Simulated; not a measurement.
All numbers below come from DFT PBE, scalar-relativistic, plane waves, PAW. All cells share a 420 eV cutoff and Γ-centred k meshes spaced at most about 0.3 Å⁻¹ (about 0.25 or finer for metals, 2π included). No spin polarisation.

Temperature and zero-point effects are left out.

Compare these two cells of Ge₇Os, each relaxed at this level.

A.

```
CELL_PARAMETERS angstrom
0.00000 4.13942 4.13942
4.13942 0.00000 4.13942
4.13942 4.13942 0.00000
ATOMIC_POSITIONS crystal
Ge 0.50000 0.50000 0.50000
Ge 0.50000 0.00000 0.00000
Ge 0.50000 0.00000 0.50000
Ge 0.00000 0.50000 0.50000
Ge 0.00000 0.50000 0.00000
Ge 0.50000 0.50000 0.00000
Ge 0.00000 0.00000 0.50000
Os 0.00000 0.00000 0.00000
```

B.

```
CELL_PARAMETERS angstrom
0.00000 4.90298 4.90298
4.90298 0.00000 4.90298
4.90298 4.90298 0.00000
ATOMIC_POSITIONS crystal
Ge 0.24826 0.75174 0.75174
Ge 0.75174 0.24826 0.24826
Ge 0.75174 0.24826 0.75174
Ge 0.24826 0.75174 0.24826
Ge 0.75174 0.75174 0.24826
Ge 0.24826 0.24826 0.75174
Ge 0.50000 0.50000 0.50000
Os 0.00000 0.00000 0.00000
```

Problem. Which would you expect to be lower, and how large is the difference?

Solution. A is lower, by 0.31 eV/atom. A has Ge and Os ordered on fcc sites, space group Fm-3m (No. 225), 17.7 Å³/atom and no gap on its mesh; B has space group Fm-3m (No. 225), 29.5 Å³/atom and no gap. Counting Ge atoms around Os (those within 1.25 times the shortest such distance or 1.15 times the sum of covalent radii, 1.27 where that leaves under three), A has Os 12 and B has Os 6. B holds Ge–Ge units of three or more atoms (shortest 2.47 Å); in A the shortest Ge–Ge distance is 2.93 Å, near bonding range too. The denser one is the lower, and pressure would at first widen the difference. Even the lower one lies +0.50 eV/atom against the reference forms of the elements (uncorrected), so neither is stable at this level. Both come from invented guesses.

Spin–orbit coupling, which can matter for Os, is left out. Cells relaxed within their symmetry can be saddle points.
